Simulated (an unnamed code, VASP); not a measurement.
**SrICl (1T-SrClI, 2 layers, AB stacking) in two plane-wave programs**

Aim: how closely do two programs agree when they are given the same cell, functional and k mesh? Of the first pair: The structure shown is the start of the unnamed-code relaxation below; VASP solves that cell, so the two are compared at the walk's first step.

Calculated with the unnamed code; plane waves, with VASP 6.6.1 beside it; PBE with D3(BJ).

### Step 1. Starting point

The cell holds 6 atoms: 2 I, 2 Sr and 2 Cl. Its edges and angles: a = 4.265 Å, b = 4.265 Å, c = 27.615 Å, α = 90.0°, β = 90.0°, γ = 120.0°. Vacuum lies along c.

### Step 2. The unnamed code: relaxation, PBE with D3(BJ)

The unnamed code runs on its default PAW (the set named soft_2) files.

The two programs are compared at the cell with which this relaxation starts, whose forces are those of its first step.

input.yaml

```yaml
crystal:
  lattice:
    - [4.265215, 0.0, 0.0]
    - [-2.1326075, 3.6937845426, 0.0]
    - [0.0, 0.0, 27.614956207]
  atoms:
    - { symbol: I, position: [0.6666666667, 0.3333333333, 0.307804218] }
    - { symbol: Sr, position: [0.0, 0.0, 0.3853008811] }
    - { symbol: Cl, position: [0.3333333333, 0.6666666667, 0.4402497694] }
    - { symbol: I, position: [0.0, 0.0, 0.5597502306] }
    - { symbol: Sr, position: [0.3333333333, 0.6666666667, 0.6372468937] }
    - { symbol: Cl, position: [0.6666666667, 0.3333333333, 0.692195782] }
kpoints:
  mp_grid: { grid: [6, 6, 1] }
hamiltonian:
  xc: pbe
  dispersion: d3bj
scf:
  occupations: { method: fermi_dirac, width: 0.05 }
  convergence: { dr2_threshold: 1.0e-08 }
efield:
  axis: 3
  dipole_correction: true
  ramp_position: 0.97
  ramp_width: 0.04
relax:
  f_tol: 0.01
  cell: { fix: [c, alpha, beta] }
output:
  write_potential: true
  write_density: true
  volumetric_format: npy
```

Run with:

```console
$ dft run input.yaml --threads 4 --pin off --max-ram 8192MiB --backend cpu --events-out ev --progress --plain --runs-dir out
```

Numbers of over 12 decimals in the logs are rounded to 6 here.

Log:

```text
Warning: relax.cell: scf.convergence.dr2_threshold = 1e-8 eV is looser than the 6e-10 eV advised for a relaxation that steers and ends on the stress (1e-10 eV for each atom of the cell: 6). What an SCF threshold leaves in a stress goes as its square root, and in the free energy as the threshold itself, and one threshold admits the most on a small cell: [figures from the program's tests cut] Set scf.convergence.dr2_threshold to 6e-10 eV or tighter. The threshold is an SCF's pass mark: one that does not reach it within its budget of iterations ends unconverged, or closes short of it on a stop that the run arms, and scf.convergence.dr2_threshold's page says what that costs each kind of run
Engine: dft, aarch64-unknown-linux-gnu
Pseudopotentials: kind: paw
Pseudopotential: I, paw, valence charge 17, recommended cutoff 420 eV (normal), I.paw
Pseudopotential: Sr, paw, valence charge 10, recommended cutoff 420 eV (normal), Sr.paw
Pseudopotential: Cl, paw, valence charge 7, recommended cutoff 420 eV (normal), Cl.paw
Functional definition: PBE
  parameter kappa = 0.804
  parameter beta = 0.066725
  exchange = pbe_x(kappa = kappa, mu = beta*pi^2/3)
  correlation = pbe_c(beta = beta)
Crystal: 6 atoms, lattice volume = 435.068 Å³
Basis set: ecut = 420 eV, 8439 PW (Γ), exchange–correlation on 60×60×384 points (8 copies of the dense FFT grid, shifted against one another)
Bands: 41, of which v1, the nominal top of the filled ones, is band 34 counted from 1 (33 counted from 0)
Symmetry: 6 space group operations
Space group: P3m1 (ITA 156), of the structure as read, at distance tolerance 7.6e-5 Å
k-points: 7 of 36 (time reversal used)
Non-local potential: I, projectors of the file, l = 0: 2, l = 1: 2, l = 2: 2, l = 3: 2
Non-local potential: Sr, projectors of the file, l = 0: 3, l = 1: 2, l = 2: 2
Non-local potential: Cl, projectors of the file, l = 0: 2, l = 1: 2, l = 2: 2
PAW form: soft (Blöchl's): semilocal exchange-correlation on the pseudo side does not see the compensation charge
PAW one-centre angular grid: I, 590 points (default); XC on 64 Gauss nodes
PAW one-centre angular grid: Sr, 110 points (default); XC on 64 Gauss nodes
PAW one-centre angular grid: Cl, 110 points (default); XC on 64 Gauss nodes
Initial density: superposition of atomic densities (neutral atoms: chi_scale 0, normalization atom), corrected by the library's trained network
Initial wavefunctions: pseudopotential atomic-orbital guess
Functional: x = pbe(κ = 0.804, μ = 0.219515), c = pbe(β = 0.066725)
SCF iter   1: F=—  HF=-24286.592171 eV  |F-HF|=—  |Δ(HF+E_count)|=         —  Δρ=7.17e-4  dr2=2.23e-2  ethr=1.77e-3  p=0.024 e·Å  D=1.01e-2 V/Å  ΔV_dip=-0.28 eV  dr2_dipole=1.07e-2  V_vac-E_F(+/−)=4.40/4.68 eV  ⟨swp⟩=16.3  Hψ=2062  notcnv=0  defer=1
efield: sawtooth ramp at fractional position 0.9700 (set: `efield.ramp_position`, or a place that a band, a saddle search or an elastic batch's reference lends), width 0.0400; the density the first Hamiltonian is built on has a dipole p = 0.024 e·Å; the dipole correction subtracts the counter field D = 1.01e-2 V/Å, which shifts the + side's vacuum level by -0.28 eV against the − side's; the planar-averaged density in the ramp window peaks in size at 7.5e-6 e/Å³
preconditioner: auto → Resta (q_TF=auto, 2.002 Å⁻¹)  ε∞=1.8  [insulator: Δε(μ)=3.477 eV  Ē_g=12.859 eV  σ=0.050 eV  W_gap=1.00  n_scr=70 (ndim 8)  ℏωp=11.8 eV  f_vac=0.511  D(μ)=0.00/eV (n_scr^D=0)  ε∞_Penn≈1.8  vacuum switching on, ρ_ref=1.2e-2 e/Å³]
SCF iter   2: F=—  HF=-24286.594063 eV  |F-HF|=—  |Δ(HF+E_count)|=   1.89e-3  Δρ=8.87e-4  dr2=1.50e-2  ethr=3.28e-5  p=0.088 e·Å  D=3.66e-2 V/Å  ΔV_dip=-1.01 eV  dr2_dipole=1.05e-3  V_vac-E_F(+/−)=4.03/5.04 eV  ⟨swp⟩=3.7  Hψ=668  notcnv=0  defer=13
SCF iter   3: F=—  HF=-24286.591113 eV  |F-HF|=—  |Δ(HF+E_count)|=   2.95e-3  Δρ=3.48e-4  dr2=1.59e-3  ethr=2.20e-5  p=0.073 e·Å  D=3.06e-2 V/Å  ΔV_dip=-0.84 eV  dr2_dipole=9.01e-5  V_vac-E_F(+/−)=4.10/4.95 eV  ⟨swp⟩=2.1  Hψ=340  notcnv=0  defer=13
SCF iter   4: F=—  HF=-24286.591275 eV  |F-HF|=—  |Δ(HF+E_count)|=   1.62e-4  Δρ=2.69e-4  dr2=1.02e-3  ethr=2.34e-6  p=0.089 e·Å  D=3.69e-2 V/Å  ΔV_dip=-1.02 eV  dr2_dipole=2.05e-6  V_vac-E_F(+/−)=4.00/5.02 eV  ⟨swp⟩=3.4  Hψ=671  notcnv=0  defer=13
SCF iter   5: F=—  HF=-24286.590985 eV  |F-HF|=—  |Δ(HF+E_count)|=   2.90e-4  Δρ=9.45e-5  dr2=1.31e-4  ethr=1.50e-6  p=0.086 e·Å  D=3.56e-2 V/Å  ΔV_dip=-0.98 eV  dr2_dipole=5.20e-6  V_vac-E_F(+/−)=4.03/5.01 eV  ⟨swp⟩=2.0  Hψ=385  notcnv=0  defer=13
[...]
SCF iter   2: F=—  HF=-24286.845947 eV  |F-HF|=—  |Δ(HF+E_count)|=   3.57e-2  Δρ=3.27e-4  dr2=1.67e-5  ethr=1.11e-7  p=0.163 e·Å  D=5.92e-2 V/Å  ΔV_dip=-1.64 eV  dr2_dipole=6.23e-7  V_vac-E_F(+/−)=3.59/5.22 eV  ⟨swp⟩=3.0  Hψ=520  notcnv=0
SCF iter   3: F=—  HF=-24286.859508 eV  |F-HF|=—  |Δ(HF+E_count)|=   1.36e-2  Δρ=1.34e-4  dr2=4.10e-6  ethr=2.45e-8  p=0.162 e·Å  D=5.90e-2 V/Å  ΔV_dip=-1.63 eV  dr2_dipole=2.00e-8  V_vac-E_F(+/−)=3.59/5.22 eV  ⟨swp⟩=3.0  Hψ=431  notcnv=0
SCF iter   4: F=—  HF=-24286.863283 eV  |F-HF|=—  |Δ(HF+E_count)|=   3.77e-3  Δρ=1.67e-5  dr2=6.59e-7  ethr=6.03e-9  p=0.162 e·Å  D=5.90e-2 V/Å  ΔV_dip=-1.63 eV  dr2_dipole=1.65e-7  V_vac-E_F(+/−)=3.59/5.22 eV  ⟨swp⟩=3.7  Hψ=553  notcnv=0
SCF iter   5: F=—  HF=-24286.863352 eV  |F-HF|=—  |Δ(HF+E_count)|=   6.98e-5  Δρ=2.83e-6  dr2=5.51e-8  ethr=9.69e-10  p=0.162 e·Å  D=5.89e-2 V/Å  ΔV_dip=-1.63 eV  dr2_dipole=1.02e-9  V_vac-E_F(+/−)=3.59/5.22 eV  ⟨swp⟩=2.7  Hψ=515  notcnv=0  defer=2
SCF iter   6: F=-24286.863354 eV  HF=-24286.863354 eV  |F-HF|=4.32e-8  |Δ(HF+E_count)|=   1.73e-6  Δρ=6.85e-7  dr2=5.47e-9  ethr=1.47e-11  p=0.162 e·Å  D=5.89e-2 V/Å  ΔV_dip=-1.63 eV  dr2_dipole=9.50e-10  V_vac-E_F(+/−)=3.59/5.22 eV  ⟨swp⟩=19.1  Hψ=2579  notcnv=0
SCF 7 converged in 6 iterations: F = -24286.863354 eV  dr2 = 5.47e-9
relax step   7: F+E_penalty+E_count = -24286.86335410 eV  Δ(F+E_penalty+E_count) = -1.587e-3 eV  max|allowed force component| = 1.275e-3 eV/Å  Δτ_max = 0.0000 Å  P = +0.001 GPa  Ω = 497.530 Å³  fix = [c, alpha, beta]  reactions: c -0.003 GPa  stress off target by 2.81e-3 GPa on what of the cell is left free  SCF on the basis re-selected at this cell (its energy is not comparable with the rows above)  (6 SCF iters)
basis re-selected at this cell: Δ(F+E_penalty+E_count) = -1.587e-3 eV, ΔP = +0.003 GPa vs the last step (what re-selecting the basis moved, of the pressure what is left beyond the Pulay correction that the steps carried, after the strain that the cell walked since its last selection, with what the two solves' SCF thresholds leave and, on support functions, any second-order correction that the steps lacked; it is no measure of the basis error at this ecutwfc). The dense FFT grid was sized anew with the basis: this SCF ran on 32×32×192 points, the steps before it on 30×30×192, so part of this shift can come from that change (see relax.cell in the input reference). [rest of the remark cut]
WARN: The output density's exchange-correlation potential varies sharply where the density is thin. Do not read a vacuum level from v_tot or v_xc, or from such a field of the output density. On a cell that repeats whose density bears no net charge and no dipole along the vacuum's axis use v_es (v_loc + v_h of the components); under efield.dipole_correction with no amplitude use v_es + v_field, which holds any externa [...]
SCF converged after 6 iterations
Free energy (F): -24286.863354 eV
Harris-Foulkes:  -24286.863354 eV  (|F-HF|=4.32e-8)
Internal energy: -24286.863354 eV  (E = F + TS)
E sigma→0 (E₀):  -24286.863354 eV
Fermi energy:    0.148104 eV
Dipole field:    D = 0.058856 V/Å  (p = 0.161826 e·Å, saw-weighted, corrected)
Work function:   Φ+ = 3.5904 eV   Φ− = 5.2157 eV
Levels:          The Fermi level and band energies are counted from a zero that moves with the ramp; work functions are not
--- Per-component energies (eV) ---
  E_band       = -1454.486660
  E_kinetic    = 1190.625495
  E_local      = -41696.567523  (includes V_loc(G=0)·N_el)
  E_nonlocal   = 280.316858
  E_hartree    = 20254.084533
  E_xc         = -818.293145
  E_vxc        = -826.840267  (∫ρ·V_xc dr)
  E_paw        = -16341.814882  (= ΣΔE_a)
  E_vpaw       = -910.611962  (= ΣTr[D̂ρ^β])
  E_aug_tail   = 0.000148  (compensation charges beyond the density's cutoff)
  E_efield     = 0.004762  (sawtooth field / dipole correction)
  E_vefield    = 0.425234  (∫n·V_field dr)
  E_ewald      = 12845.959642
  E_disp       = -1.179243  (pairwise vdW)
  E_smearing   = -0.000000  (= −TS)
  E_closure    = 0.000000  (closes the sum)
  Σ components = -24286.863354   (vs F -24286.863354, Δ=0.00e0)
--- Forces (eV/Å), atoms counted from 1 ---
  atom   1  I     -0.00000000    -0.00000000     0.00038653
  atom   2  Sr     0.00000000     0.00000000    -0.00016540
  atom   3  Cl     0.00000000     0.00000000     0.00072236
  atom   4  I     -0.00000000    -0.00000000    -0.00127862
  atom   5  Sr     0.00000000     0.00000000     0.00104069
  atom   6  Cl     0.00000000     0.00000000    -0.00072980
  max |Σ_I F_I| component: 2.43e-5 eV/Å
--- Stress (GPa, compression-positive) ---
        0.002809       0.000000       0.000000
        0.000000       0.002809      -0.000000
        0.000000       0.000000      -0.003445
  P = ⅓ Tr σ = 0.0007 GPa (0.007 kbar)
--- Band table (eV; the first three rows and the last of 7) ---
  k-point 0: bands = [... 30 lower, -2.5632, -2.2089, -1.5944, -1.5944, 1.8964, 2.7640, 2.7929, 2.7929, ... 3 higher]
  k-point 1: bands = [... 30 lower, -2.6583, -2.2209, -1.9548, -1.6954, 2.2378, 2.5374, 3.0631, 3.0991, ... 3 higher]
  k-point 2: bands = [... 30 lower, -2.8196, -2.5932, -2.1276, -1.8713, 2.0617, 2.9634, 3.1129, 3.5355, ... 3 higher]
  k-point 6: bands = [... 30 lower, -3.1108, -2.5648, -2.4678, -2.1910, 2.7197, 3.0432, 3.4666, 3.6391, ... 3 higher]
--- Relaxed structure (6 steps of the walk, 6 accepted, 1 SCFs on fresh bases) ---
  F+E_penalty+E_count = -24286.86335410 eV   max|allowed force component| = 1.275e-3 eV/Å   (the final SCF, on the basis selected at the relaxed cell)
  cell:  # Å, volume = 497.5296 Å³
    - [4.561125, 0, 0]
    - [-2.280562, 3.950050, 0]
    - [0, 0, 27.614956207]
  atoms:
    - { symbol: I, position: [0.666667, 0.333333, 0.329786] }
    - { symbol: Sr, position: [3.384774119358108e-18, 0, 0.399427] }
    - { symbol: Cl, position: [0.333333, 0.666667, 0.445672] }
    - { symbol: I, position: [-1.363018229451283e-18, 0, 0.554062] }
    - { symbol: Sr, position: [0.333333, 0.666667, 0.623212] }
    - { symbol: Cl, position: [0.666667, 0.333333, 0.670389] }
```

Run time: 20 s. Hardware: 4 threads of Arm Neoverse V2, shared host; peak memory 0.86 GiB.

(Part 1 of 2 ends here.)

[Lines on the potential files, build, host, timing and source positions are cut from VASP's logs without a mark.]

[Logs are printed without paths, hosts, clocks, repeated set-up lines and the standing remarks that a program may print on its own settings, such as how far it seeks lower states.]

[Hosts, paths, dates, database ids (printed as entryN), source tags and the programs' standing remarks are cut or masked in the printed files.]

[VASP runs that did not converge can be left out without a line of their own.]
